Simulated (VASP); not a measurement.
# CeH (P1) in VASP: single point with PBE

Aim: the single point of CeH with PBE.

Everything below comes from runs of VASP 6.6.1. Logs are shortened: lines on timing, memory, paths and dates and some standing lists are left out, and cuts for length are marked.

## 1. The crystal as given

The typed cell holds 2 atoms: a = 3.686 Å, b = 3.886 Å, c = 3.919 Å, α = 61.12°, β = 58.88°, γ = 59.40°.

The cell was built by a generator and needn't be a form met in nature.

## 2. Single point, PBE

Input file INCAR:

```
PREC = Accurate
ENCUT = 520
EDIFF = 1E-6
ISMEAR = -1
SIGMA = 0.1
LREAL = F
LASPH = T
NELM = 100
ALGO = Normal
ISIF = 2
LWAVE = F
LCHARG = F
GGA = PE
NBANDS = 14
```

Input file KPOINTS:

```
Automatic mesh
0
Gamma
  6 6 6
```

Input file POSCAR:

```
CeH
1.0
    0.1101680000      2.6214680000      2.5893220000
    2.7546090000     -0.0418540000      2.7413450000
    2.7617690000      2.7806490000     -0.0490130000
Ce H
1 1
Direct
    0.0259990000      0.9291870000      0.0351160000
    0.5199970000      0.5012030000      0.4778670000
```

Potentials or basis: VASP PAW PBE potentials, release 64 (Ce, H).

Started as:

```sh
cat potpaw_PBE.64/Ce/POTCAR potpaw_PBE.64/H/POTCAR > POTCAR
mpirun -np 1 vasp_std > vasp.out
```

OUTCAR:

```text
PREC = Accurate
   ENCUT = 520
   EDIFF = 1E-6
   ISMEAR = -1
   LREAL = F
   LASPH = T
   NELM = 100
   ISIF = 2
   GGA = PE

 ion  position               nearest neighbor table
   1  0.026  0.929  0.035-
   2  0.520  0.501  0.478-

  LATTYP: Found a triclinic cell.
 ALAT       =     6.7607050633
 B/A-ratio  =     0.5870635656
 C/A-ratio  =     1.6597669112
 COS(alpha) =     0.0002221941
 COS(beta)  =     0.4522075681
 COS(gamma) =     0.8823157164

  Lattice vectors:

 A1 = (  -2.6372810000,   5.4858250000,  -2.9423810000)
 A2 = (   0.0071600000,   2.8225030000,  -2.7903580000)
 A3 = ( -10.7022520000,   2.3868140000,   2.3833020000)

Analysis of symmetry for initial positions (statically):
=====================================================================
 Subroutine PRICEL returns:
 Original cell was already a primitive cell.

 Routine SETGRP: Setting up the symmetry group for a
 triclinic supercell.

 Subroutine GETGRP returns: Found  1 space group operations
 (whereof  1 operations were pure point group operations)
 out of a pool of  2 trial point group operations.

The static configuration has the point symmetry C_1 .

Analysis of symmetry for dynamics (positions and initial velocities):
=====================================================================
 Subroutine PRICEL returns:
 Original cell was already a primitive cell.

 Routine SETGRP: Setting up the symmetry group for a
 triclinic supercell.

 Subroutine GETGRP returns: Found  1 space group operations
 (whereof  1 operations were pure point group operations)
 out of a pool of  2 trial point group operations.

The dynamic configuration has the point symmetry C_1 .

 Subroutine INISYM returns: Found  1 space group operations
 (whereof  1 operations are pure point group operations),
 and found     1 'primitive' translations

----------------------------------------------------------------------------------------

                                     Primitive cell

  volume of cell :      39.4939

  direct lattice vectors                    reciprocal lattice vectors
     0.110168000  2.621468000  2.589322000    -0.192958151  0.195118142  0.196870782
     2.754609000 -0.041854000  2.741345000     0.185559912 -0.181205497  0.175560107
     2.761769000  2.780649000 -0.049013000     0.184705097  0.172952379 -0.182958210

  length of vectors
[... 90 lines left out ...]
   POTIM  = 0.5000    time-step for ionic-motion
   TEBEG  =    0.0;   TEEND  =   0.0 temperature during run
   PSTRESS=    0.0 pullay stress
   NELECT =      13.0000    total number of electrons
   NUPDOWN=      -1.0000    fix difference up-down
   EMIN   =  10.00;   EMAX   =-10.00  energy-range for DOS
   EFERMI =   0.00;   METHOD = LEGACY
   ISMEAR =    -1;   SIGMA  =   0.10  broadening in eV -4-tet -1-fermi 0-gaus
   EFERMI_NEDOS =   21; number of points for ismear=-14 and -15
   IALGO  =     38    algorithm
   IMIX   =      4    mixing-type and parameters
     AMIX     =   0.40;   BMIX     =  1.00
     AMIX_MAG =   1.60;   BMIX_MAG =  1.00
  volume/ion in A,a.u.               =      19.75       133.26
  Fermi-wavevector in a.u.,A,eV,Ry     =   1.130349  2.136050 17.384021  1.277690
  Thomas-Fermi vector in A             =   2.267045
   LORBIT       =      0    0 simple, 1 ext, 2 COOP (PROOUT), +10 PAW based schemes
   GGA     = PE    functional components
   LHFCALC =     F    Hartree Fock is set to
   AEXX    =    0.0000 exact exchange contribution
   IVDW    =     0    specifies the selected vdW correction
   LEPSILON=     F    determine dielectric tensor
   LRPA    =     F    only Hartree local field effects (RPA)
 non-spin polarized calculation
  energy-cutoff  :      520.00
  volume of cell :       39.49
 maximum number of plane-waves:      1084
   NGX = 13   NGY = 15   NGZ = 15

 number of electron      13.0000000 magnetization

 Free energy of the ion-electron system (eV)
  ---------------------------------------------------
  ext. energy  EPLUGINS =         0.00000000
  ---------------------------------------------------
  free energy    TOTEN  =        -9.78283545 eV

  energy without entropy =       -9.56743917  energy(sigma->0) =       -9.67513731

 E-fermi :   6.1901     XC(G=0):  -9.8678

 val. band max:        6.1848513097   @ k =  -0.1667   0.0000   0.3333
 cond. band min:       6.1965383437   @ k =   0.1667   0.1667   0.0000
 fundamental gap:      0.0116870339
 Fermi energy:         6.1900947030

 k-point     1 :       0.0000    0.0000    0.0000
  band No.  band energies     occupation
      1     -28.6413      2.00000
      2     -10.9892      2.00000
      3     -10.9439      2.00000
      4     -10.8081      2.00000
      5       0.3042      2.00000
      6       6.2329      0.78900
      7       6.3532      0.32724
      8       6.4070      0.20511
      9       6.4890      0.09587
     10       6.7905      0.00493
     11       6.8702      0.00222
     12       6.8988      0.00167
     13       7.1092      0.00020
     14       7.3127      0.00003
[... 377 lines left out ...]
      1     -28.4805      2.00000
      2     -11.8911      2.00000
      3     -11.2453      2.00000
      4     -11.1823      2.00000
      5       2.4079      2.00000
      6       4.9425      1.99999
      7       6.3664      0.29293
      8       6.4958      0.08982
      9       6.5104      0.07810
     10       6.6050      0.03108
     11       6.7162      0.01032
     12       6.7403      0.00812
     13       6.8266      0.00343
     14       7.2586      0.00005

 [... further k-points ...]

------------------------ aborting loop because EDIFF is reached ----------------------------------------

  FORCE on cell =-STRESS in cart. coord.  units (eV):
  Direction    XX          YY          ZZ          XY          YZ          ZX
  --------------------------------------------------------------------------------------
  -------------------------------------------------------------------------------------
  Total       -2.1642267     -1.9574634     -1.8074170     -0.3680215      0.5377645     -0.3327575
  in kB      -87.7977685    -79.4098503    -73.3228111    -14.9297958     21.8158870    -13.4992163
  external PRESSURE =     -80.1768100 kB  Pullay stress =       0.0000000 kB

 VOLUME and BASIS-vectors are now :
 -----------------------------------------------------------------------------
  energy-cutoff  :      520.00
  volume of cell :       39.49
      direct lattice vectors                 reciprocal lattice vectors
     0.110168000  2.621468000  2.589322000    -0.192958151  0.195118142  0.196870782
     2.754609000 -0.041854000  2.741345000     0.185559912 -0.181205497  0.175560107
     2.761769000  2.780649000 -0.049013000     0.184705097  0.172952379 -0.182958210

 POSITION                                       TOTAL-FORCE (eV/Angst)
 -----------------------------------------------------------------------------------
      2.65939      0.12691      2.61282         0.029916     -0.124579      0.171853
      2.75766      2.67096      2.69699        -0.029916      0.124579     -0.171853
 -----------------------------------------------------------------------------------
    total drift:                               -0.000045      0.000144     -0.000171

  FREE ENERGIE OF THE ION-ELECTRON SYSTEM (eV)
  ---------------------------------------------------
  free  energy   TOTEN  =        -9.7828354535 eV

  energy  without entropy=       -9.5674391710  energy(sigma->0) =       -9.67513731
```

OSZICAR:

```text
N       E                     dE             d eps       ncg     rms          rms(c)
DAV:   1     0.942454670906E+02    0.94245E+02   -0.50097E+03  3136   0.101E+03
DAV:   2    -0.306344117810E+01   -0.97309E+02   -0.89224E+02  4056   0.176E+02
DAV:   3    -0.985253091742E+01   -0.67891E+01   -0.64460E+01  3682   0.632E+01
DAV:   4    -0.101539781070E+02   -0.30145E+00   -0.29333E+00  5194   0.106E+01
DAV:   5    -0.101678800176E+02   -0.13902E-01   -0.13882E-01  4426   0.198E+00    0.557E+00
DAV:   6    -0.110272395267E+02   -0.85936E+00   -0.10839E+01  4376   0.156E+01    0.111E+01
DAV:   7    -0.986472226036E+01    0.11625E+01   -0.38756E+00  3596   0.141E+01    0.295E+00
DAV:   8    -0.978588943701E+01    0.78833E-01   -0.21452E-01  5174   0.292E+00    0.823E-01
DAV:   9    -0.978237608008E+01    0.35134E-02   -0.17344E-02  5470   0.100E+00    0.176E-01
DAV:  10    -0.978279088838E+01   -0.41481E-03   -0.14496E-03  5084   0.246E-01    0.115E-01
DAV:  11    -0.978284788478E+01   -0.56996E-04   -0.22383E-04  5214   0.101E-01    0.530E-02
DAV:  12    -0.978283924050E+01    0.86443E-05   -0.23610E-05  4880   0.419E-02    0.223E-02
DAV:  13    -0.978283551175E+01    0.37288E-05   -0.55758E-06  5524   0.222E-02    0.485E-03
DAV:  14    -0.978283545351E+01    0.58240E-07   -0.26926E-07  1634   0.398E-03
   1 F= -.97828355E+01 E0= -.96751373E+01  d E =-.215396E+00
```

Run time: 37 s. Hardware: 1 thread of Intel Xeon Platinum 8559C (Emerald Rapids), shared host; peak memory 0.22 GiB.

Results:

- Free energy: -9.7828 eV
- Pressure: -8.0 GPa
- Largest force: 0.214 eV/Å
- Band gap on the k mesh: none (metal or under the smearing width)

Forces on the atoms (eV/Å):
```
Ce   0.030 -0.125  0.172
H   -0.030  0.125 -0.172
```

Stress tensor (GPa, compression positive):
```
-8.78 -1.49 -1.35
-1.49 -7.94  2.18
-1.35  2.18 -7.33
```

Levels at points of the mesh, in eV from the Fermi level:
```tsv
k point	band 4	band 5	band 6	band 7	band 8	band 9
(0.00, 0.00, 0.00)	-17.00	-5.89	0.04	0.16	0.22	0.30
(0.50, 0.00, 0.00)	-17.32	-3.18	-1.85	0.24	0.28	0.30
(0.00, 0.50, 0.00)	-17.13	-3.42	-1.67	0.19	0.29	0.37
(0.50, 0.50, 0.00)	-17.38	-5.12	-1.21	0.31	0.33	0.35
(0.00, 0.00, 0.50)	-17.13	-3.38	-1.74	0.18	0.29	0.37
(0.50, 0.00, 0.50)	-17.37	-5.11	-1.19	0.32	0.33	0.36
(0.00, 0.50, 0.50)	-17.32	-5.12	-1.21	0.29	0.34	0.36
(0.50, 0.50, 0.50)	-17.18	-3.26	-1.84	0.18	0.28	0.35
```

Caveat: without U or exact exchange the f levels are misplaced, which can close gaps and shift moments and volumes. Spin-orbit coupling is left out, which matters for the levels of Ce.
